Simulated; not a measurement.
# CsGeCl3 (cubic perovskite) under strain

CsGeCl3 (cubic perovskite), relaxed with r2SCAN. Space group Pm-3m (No. 221), cubic; conventional cell a = 5.288 Å, 29.58 Å³ an atom. Around Cs lie 12 Cl at 3.74 Å; around Ge lie 6 Cl at 2.64 Å; around Cl lie 2 Ge at 2.64 Å and 4 Cs at 3.74 Å.

The axes x, y and z are those of this cell:
```xyz
5
Lattice="5.2883 0.0000 0.0000 0.0000 5.2883 0.0000 0.0000 0.0000 5.2883" Properties=species:S:1:pos:R:3 pbc="T T T"
Cs    0.0000    0.0000    0.0000
Ge    2.6442    2.6442    2.6442
Cl    2.6442    2.6442    0.0000
Cl    2.6442    0.0000    2.6442
Cl    0.0000    2.6442    2.6442
```

Unstrained: PBE gives a direct gap of 0.922 eV at R. The r2SCAN gap is direct at R: 1.045 eV. With HSE06 the gap is 1.480 eV and direct, at R. Meshes: PBE 6×6×6, r2SCAN 6×6×6, HSE06 4×4×4. Strains are changes of length per length, and xy shears are angles. After each strain the atoms were relaxed again with r2SCAN within the symmetry that the strain leaves, so tilts or polar shifts that break it weren't tested; points keep the names that they have in the unstrained zone. Values at 0 K without nuclear motion; spin polarisation is off, and the phase may be a hypothetical one.

Changes of the least gap in eV (an overlap counts as a negative gap):
```tsv
strain	volume change (%)	space group	PBE	r2SCAN	HSE06	energy rise, r2SCAN (meV/atom)
isotropic +5.0 % on every length	+15.8	Pm-3m	+0.614	+0.666	+0.715	57.1
xy shear, engineering strain (angle) +0.5 %	0.0	Cmmm	-0.008	-0.009	-0.009	0.0
isotropic +2.0 % on every length	+6.1	Pm-3m	+0.281	+0.304	+0.325	11.2
uniaxial -3.0 % along x	-3.0	P4/mmm	-0.256	-0.275	-0.284	4.8
```

Isotropic +5.0 % on every length. HSE06: the gap goes from 1.480 to 2.195 eV (+0.715 eV). Stress change with r2SCAN, compression positive: xx -3.13, yy -3.13, zz -3.13 GPa. For HSE06, dE_g/d ln V = 4.9 eV over this step.

Xy shear, engineering strain (angle) +0.5 %. HSE06: the gap goes from 1.480 to 1.471 eV (-0.009 eV). Stress change with r2SCAN, compression positive: xx 0.00, yy 0.00, zz 0.00, xy -0.06 GPa.

Isotropic +2.0 % on every length. HSE06: the gap goes from 1.480 to 1.805 eV (+0.325 eV). Stress change with r2SCAN, compression positive: xx -1.55, yy -1.55, zz -1.55 GPa. For HSE06, dE_g/d ln V = 5.5 eV over this step.

Uniaxial -3.0 % along x, other directions held. HSE06: the gap goes from 1.480 to 1.196 eV (-0.284 eV). Stress change with r2SCAN, compression positive: xx +2.19, yy +0.45, zz +0.45 GPa.

The runs are scalar-relativistic, without spin-orbit coupling.

The meshes of the hybrids are coarse, so their gaps aren't converged to the digits shown.

Wall-clock times with 5 atoms in the input: PBE single point (5 runs), 2.4 to 5.3 s each; r2SCAN single point (5 runs), 5.3 to 10 s each; HSE06 single point (5 runs), 81 s to 1.8 min each. They ran on 2 threads (processor not recorded). Launch command: `dft run input.yaml --threads 2 --pin off --max-ram 2211MiB --backend cpu --events-out ev --progress --plain --runs-dir out`. This isn't a like-for-like benchmark. The program was a development build.
